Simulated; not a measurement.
Theory: DFT PBE, scalar-relativistic, plane waves, PAW, and for the lanthanide a 4f-in-core norm-conserving potential. All cells share a 770 eV cutoff and Γ-centred k meshes spaced at most about 0.3 Å⁻¹ (about 0.25 or finer for metals, 2π included). No spin polarisation.

These are static total energies at zero pressure.

Two relaxed structures of Er3Se:

A. Space group Fm-3m (No. 225), cubic, a = 7.483 Å. Around Er on a site of symmetry -43m lie 4 Er at 3.24 Å, 4 Se at 3.24 Å and 6 Er at 3.74 Å; Er on a site of symmetry m-3m is surrounded by 8 Er at 3.24 Å and 6 Se at 3.74 Å; Se has 8 Er at 3.24 Å and 6 Er at 3.74 Å.

B. Space group Pm-3m (No. 221), cubic, a = 4.650 Å. Around Er lie 4 Se at 3.29 Å and 8 Er at 3.29 Å; around Se lie 12 Er at 3.29 Å.

**Question.** Which would you expect to be lower, and how large is the difference?

**Answer.** B is lower, by 218 meV/atom. A has the BiF3 (D0_3) type, space group Fm-3m (No. 225), 26.2 Å³/atom and no gap on its mesh; B has space group Pm-3m (No. 221), 25.1 Å³/atom and no gap. Counting Er atoms around Se (those within 1.25 times the shortest such distance or 1.15 times the sum of covalent radii, 1.27 where that leaves under three; a plus sign parts nearer from farther groups), A has Se 8+6 and B has Se 12. The denser one is the lower, and pressure would at first widen the difference. Both come from invented guesses. The lowest form computed isn't among them: it has space group P4/mmm (No. 123), 26.5 Å³/atom and lies 0.34 eV/atom below the best shown.

In Fm-3m, Pm-3m an odd number of valence electrons (the lanthanide is held trivalent, its 4f shell in the core) allows no gap without spin; another valence of the lanthanide, a larger cell or a magnetic state could open one. Cells relaxed within their symmetry can be saddle points. Some candidate types were left out of the draw beforehand, so a known form may be missing.

The lanthanide is trivalent by construction, without f bands, f moments or other valences.
